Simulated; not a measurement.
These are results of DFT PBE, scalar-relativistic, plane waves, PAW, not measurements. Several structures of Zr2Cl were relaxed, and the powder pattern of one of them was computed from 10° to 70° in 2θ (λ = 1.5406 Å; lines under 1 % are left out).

Cu Kα1 powder pattern (kinematic, no thermal factors).
```tsv
2θ (°)	relative intensity
11.62	25
17.48	3
29.33	3
30.88	2
31.45	5
33.10	100
35.38	18
35.70	15
39.09	59
41.52	6
43.11	12
47.66	6
47.80	2
52.63	4
54.93	24
55.28	4
56.35	2
58.00	11
63.49	2
63.72	7
65.65	13
67.05	16
67.25	2
69.47	10
69.80	7
```

Task: Which structure gives it?
A. Space group P6_3/mmc (No. 194), hexagonal, a = 3.289 Å, c = 13.088 Å. Around Zr lie 3 Cl at 2.78 Å and 9 Zr at 3.13–3.29 Å; Cl is surrounded by 6 Zr at 2.78 Å and 6 Cl at 3.29 Å.
B. Space group R3m (No. 160), trigonal, a = 3.308 Å, c = 19.583 Å. Zr on its first site has 3 Cl at 2.77 Å, 3 Zr at 3.10 Å and 6 Zr at 3.31 Å; Zr on its second site has 3 Cl at 2.82 Å, 3 Zr at 3.10 Å and 6 Zr at 3.31 Å; Cl is surrounded by 6 Zr at 2.77–2.82 Å and 6 Cl at 3.31 Å.
C. Space group P-3m1 (No. 164), trigonal, a = 3.341 Å, c = 15.212 Å. Zr on its first site is surrounded by 3 Cl at 2.62 Å, 3 Zr at 3.15 Å and 6 Zr at 3.34 Å; Zr on its second site is surrounded by 12 Zr at 3.15–3.34 Å; Cl is surrounded by 3 Zr at 2.62 Å.

Result: C. Its strongest line, at 2θ = 33.10°, has d = λ/(2 sin θ) = 2.704 Å and is the (1 0 2) reflection of the conventional P-3m1 cell with a = 3.341 Å, c = 15.212 Å. The others have their strongest lines at 37.7° (A); 38.9° (B).

The cells needn't be stable.
